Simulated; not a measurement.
Cu Kα1 powder pattern (kinematic, no thermal factors).
2θ (°) (relative intensity): 14.49 (56), 14.70 (84), 16.93 (2), 28.07 (17), 28.29 (34), 28.40 (32), 29.23 (9), 29.65 (25), 34.25 (100), 37.11 (8), 37.36 (14), 37.62 (15), 44.48 (3), 44.77 (12), 44.99 (11), 45.14 (10), 48.94 (36), 49.49 (35), 51.25 (7), 51.51 (7), 51.84 (14), 51.91 (7), 57.12 (2), 57.86 (5), 58.02 (5), 58.04 (5), 58.51 (9), 58.76 (5), 60.61 (6), 61.56 (18), 62.92 (5), 63.21 (4), 63.44 (3), 63.61 (3), 63.79 (4), 68.09 (2), 68.43 (2), 68.70 (5), 68.93 (3), 69.09 (2), 69.21 (5), 72.15 (11), 73.41 (2), 74.22 (2), 78.58 (2), 78.90 (2), 79.04 (2), 79.53 (1), 79.64 (2), 79.68 (2), 79.69 (4), 80.31 (4), 81.93 (16), 82.77 (16), 83.30 (2), 83.98 (2), 84.24 (3), 84.60 (3), 84.76 (2), 88.69 (2), 89.01 (2), 89.47 (4), 89.63 (2)

The pattern is computed from a structure relaxed with DFT PBE, scalar-relativistic, plane waves, PAW. No spin polarisation. Its elements are Hf, S, Sn.

Problem. Give the structure.

Solution. Hf$_{3}$SnS$_{8}$.
Space group R-3m:H (No. 166). a = 7.361 Å, b = 7.361 Å, c = 18.319 Å, α = 90.00°, β = 90.00°, γ = 120.00°
```
atom  site  symmetry       x       y       z
  Hf    9e      .2/m  0.5000  0.0000  0.0000
  Sn    3b       -3m  0.6667  0.3333  0.8333
   S   18h        .m  0.8296  0.6591  0.9195
   S    6c        3m  0.0000  0.0000  0.7449
```

A pattern alone doesn't exclude other cells with like lines; this is the one computed.

Another cell of Hf3SnS8 relaxed alike, in P3m1, lies 56 meV/atom lower, so this cell isn't the stable form at this level.

The structure comes from a generated guess; another structure or a mixture of phases may lie lower.

Wall time of the runs with 12 atoms in the input, where recorded: PBE single point, 6.1 min; PBE cell relaxation (2 runs), 9.6 to 12 min each. They ran on one thread of Intel Xeon at 2.5 GHz (Skylake/Cascade Lake). Launch command: `dft run input.yaml --threads 1 --pin off --max-ram 2560MiB --backend cpu --events-out ev --progress --plain --runs-dir out`. Each time covers all that its run computed. The hosts were shared with other jobs. The program was a development build.
